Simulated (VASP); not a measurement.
Wanted: the native input for a VASP 6.6.1 run.

- Task: single point
- Functional: PBEsol
- Potentials or basis: VASP PAW PBE potentials, release 64 (P)
- Cutoff: 700 eV
- k mesh: 1 × 1 × 1
- Occupations: gaussian, width 0.02 eV
- Spin: no spin polarisation
- Further INCAR settings: ALGO = Fast; EDIFF = 1e-06

The structure of P4 lies in POSCAR:

```
P
1.0
   12.0000000000      0.0000000000      0.0000000000
    0.0000000000     12.5000000000      0.0000000000
    0.0000000000      0.0000000000     13.0000000000
P
4
Direct
    0.5646300000      0.5620400000      0.5596500000
    0.5646300000      0.4379600000      0.4403500000
    0.4353700000      0.5620400000      0.4403500000
    0.4353700000      0.4379600000      0.5596500000
```

The input as run:

INCAR

```
PREC     = Accurate       # precision mode
ENCUT    = 700            # plane-wave cutoff, eV
EDIFF    = 1E-6           # SCF threshold, eV
ISMEAR   = 0              # smearing method
SIGMA    = 0.02           # smearing width, eV
LREAL    = F              # projectors in reciprocal space
LASPH    = T              # aspherical terms in the spheres
NELM     = 60             # most SCF steps
ALGO     = Fast           # electronic algorithm
ISIF     = 2              # what is computed and relaxed
LWAVE    = F              # write WAVECAR
LCHARG   = T              # write CHGCAR
GGA      = PS             # functional
LELF     = T              # ELF
LVHAR    = T
```

KPOINTS

```
regular mesh
0
Gamma
  1 1 1
```

Potentials or basis: VASP PAW PBE potentials, release 64 (P).

The run is started by

```console
$ cat potpaw_PBE.64/P/POTCAR > POTCAR
$ mpirun -np 1 vasp_std > vasp.out
```

Results of the run:

- Gap between the frontier levels: 4.99 eV

It took 4 min on 1 thread of Intel(R) Xeon(R) Platinum 8559C (Emerald Rapids), with other jobs on the host, peak memory 1.9 GiB.
